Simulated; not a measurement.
Level of theory: DFT PBE, scalar-relativistic, plane waves, PAW, and for the lanthanide a 4f-in-core norm-conserving potential. All cells share a 660 eV cutoff and Γ-centred k meshes spaced at most about 0.3 Å⁻¹ (about 0.25 or finer for metals, 2π included). No spin polarisation in the final relaxations.

These are static total energies at zero pressure. All come from trial cells, and lower structures may exist.

Problem. Order these relaxed structures of Nd₂C₃ by energy, lowest first, with the energy over the lowest of them.
1.

```xyz
5
Lattice="4.6238 0.0000 0.0000 -2.3119 4.0043 0.0000 0.0000 0.0000 6.2906" Properties=species:S:1:pos:R:3 pbc="T T T"
Nd    0.0000    2.6695    1.4143
Nd    2.3119    1.3348    4.8763
C     0.4231    0.7329    0.0000
C     3.7775    0.0000    0.0000
C    -1.8888    3.2714    0.0000
```

2.

```xyz
5
Lattice="3.4336 0.0000 0.0000 0.0000 3.9634 0.0000 0.0000 0.0000 5.8161" Properties=species:S:1:pos:R:3 pbc="T T T"
Nd    1.7168    0.0000    5.7570
Nd    1.7168    1.9817    2.9999
C     0.0000    1.9817    0.7091
C     0.0000    1.9817    5.1945
C     0.0000    0.0000    3.7882
```

Solution. 2 (0 meV/atom), 1 (204 meV/atom). Forms: 2 Pmm2; 1 P321. Counting C atoms around Nd (those within 1.25 times the shortest such distance or 1.15 times the sum of covalent radii; a plus sign parts nearer from farther groups; a slash parts the counts of unlike sites): cell 2 has Nd 8/10; cell 1 has Nd 3+3. Cell 2 holds C–C pairs (shortest 1.33 Å); cell 1 holds C–C units of three or more atoms (shortest 1.47 Å). Even the lowest lies +0.35 eV/atom against the elements.

Cells relaxed within their symmetry can be saddle points. The part of the Crystallography Open Database at hand lists Nd2C3 in space group No. 220, which no cell shown has. Some structure types and database cells were kept out of the candidates from the start, so a known form may be missing.

The lanthanide is trivalent by construction, without f bands, f moments or other valences. The reference runs of the other elements, and any phases without the lanthanide, used 420 eV, which shifts energies against them by under 10 meV/atom. The lanthanide's reference is the lowest of its hcp, dhcp and fcc cells.

Cost: of two of the runs behind this (PBE cell relaxation; inputs of 5 atoms), the shorter needed 3.8 min of wall time and the longer 13 min, on one thread of Arm Neoverse V1. Launch command: `dft run input.yaml --threads 1 --pin off --max-ram 2560MiB --backend cpu --events-out ev --progress --plain --runs-dir out`. The hosts were shared with other jobs. The program was a development build.
